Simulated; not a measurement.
**CdPSe3: relaxing cell and atoms at 5 GPa**

Aim: in CdPSe3, a known structure type filled with other elements, at an estimated volume, relax cell and atoms at 5 GPa, then read levels, charges and fields where it ends.

Computed, not measured: unnamed code, DFT, r2SCAN, no spin polarisation, plane waves, PAW.

It takes space group R3 (No. 146, trigonal). The conventional cell has a = 6.533 Å, b = 6.533 Å, c = 20.458 Å, α = 90.00°, β = 90.00°, γ = 120.00°. Cd (site symmetry 3) is surrounded by 6 Se at 2.84 to 2.87 Å. Around Cd (site symmetry 3) lie 6 Se at 2.84 to 2.89 Å. Around P (site symmetry 3) lie 3 Se at 2.15 Å and 1 P at 2.34 Å. P (site symmetry 3) is surrounded by 3 Se at 2.12 Å and 1 P at 2.34 Å. Se (site symmetry 1) has 1 P at 2.15 Å and 2 Cd at 2.84 to 2.87 Å as nearest neighbours. Se (site symmetry 1) has 1 P at 2.12 Å and 2 Cd at 2.84 to 2.89 Å as nearest neighbours.

Structure file:

```
Cd P Se
1.0
     3.26652    5.65777    0.00000
    -3.26652    5.65777    0.00000
    -3.26652    1.88592    6.81924
Cd P Se
2 2 6
Direct
  0.32910 0.34180 0.98730
  0.67128 0.65744 0.01394
  0.05670 0.88660 0.17000
  0.94240 0.11520 0.82710
  0.76510 0.13620 0.26030
  0.09870 0.50480 0.26030
  0.39650 0.83840 0.26030
  0.23030 0.86480 0.74130
  0.90490 0.48900 0.74130
  0.60610 0.16360 0.74130
```

The first density is read from a saved solution for the starting cell.

The structure above is the start of the run; the results belong to its end.

```
                            quantity                                                                      value
                               moves                                                                          5
                        largest move                                                                0.16 Å (Se)
space group (0.01 Å), before / after                                                                   R3 / R-3
                                cell  a = 6.396 Å, b = 6.396 Å, c = 7.323 Å, α = 64.11°, β = 90.00°, γ = 60.00°
                              volume                                                    22.40 Å³/atom (-11.1 %)
                 pressure at the end                                                                   4.99 GPa
                          gap (mesh)                                                          1.97 eV, indirect
                    least direct gap                                                                    2.16 eV
```

**Reading.** The volume shrank by 11.1 %, and the largest move of an atom is 0.16 Å apart from the change of the cell. Within 0.01 Å the space group went from R3 to R-3. There is a gap of 1.97 eV, with the least direct gap at 2.16 eV; within 0.7 eV of the edges the states project mainly on Se p (91 %) below and Se p (45 %), P s (19 %) and Cd s (12 %) above. A semilocal functional usually gives too small a gap.

**Question.** Which input and command would start the first run of this session?

A: The one that was run. It is one of several that fit.

Contents of input.yaml:

```yaml
crystal:
  lattice:
    - [3.266516, 5.657769, 0.0]
    - [-3.266516, 5.657769, 0.0]
    - [-3.266516, 1.885919, 6.81924]
  atoms:
    - { symbol: Cd, position: [0.3291, 0.3418, 0.9873] }
    - { symbol: Cd, position: [0.67128, 0.65744, 0.01394] }
    - { symbol: P, position: [0.0567, 0.8866, 0.17] }
    - { symbol: P, position: [0.9424, 0.1152, 0.8271] }
    - { symbol: Se, position: [0.7651, 0.1362, 0.2603] }
    - { symbol: Se, position: [0.0987, 0.5048, 0.2603] }
    - { symbol: Se, position: [0.3965, 0.8384, 0.2603] }
    - { symbol: Se, position: [0.2303, 0.8648, 0.7413] }
    - { symbol: Se, position: [0.9049, 0.489, 0.7413] }
    - { symbol: Se, position: [0.6061, 0.1636, 0.7413] }
  symmetry: { tolerance: 0.0003 }
kpoints:
  mp_grid: { grid: [4, 4, 4], shift: [0, 0, 0] }
magnetization:
  spin_polarized: false
scf:
  occupations: { method: methfessel_paxton, width: 0.0223 }
  lower_state_search: "off"
hamiltonian:
  pseudopotentials: { kind: paw }
  xc: r2scan
basis:
  ecutwfc: 500
  fft_grid_basis: typed
relax:
  max_steps: 80
  cell: { p_target: 5.0 }
output:
  forces: true
  stress: true
  eigenvalues: true
  bader: false
  populations: true
  elf: true
  write_potential: true
  volumetric_format: npy
  dos:
    e_range: [-12, 8]
    de: 0.05
    projected: { site_lists: { Cd: [Cd], P: [P], Se: [Se] } }
  write_density: true
checkpoint:
  read: saved_state
```

On the command line:

```
dft run input.yaml --threads 2 --pin off --max-ram 2560MiB --backend cpu --events-out ev --progress --plain --runs-dir out
```

Time and hardware: the run behind this (10 atoms in its input) took 9.6 min of wall time on 2 threads (processor not recorded). The program was a development build.
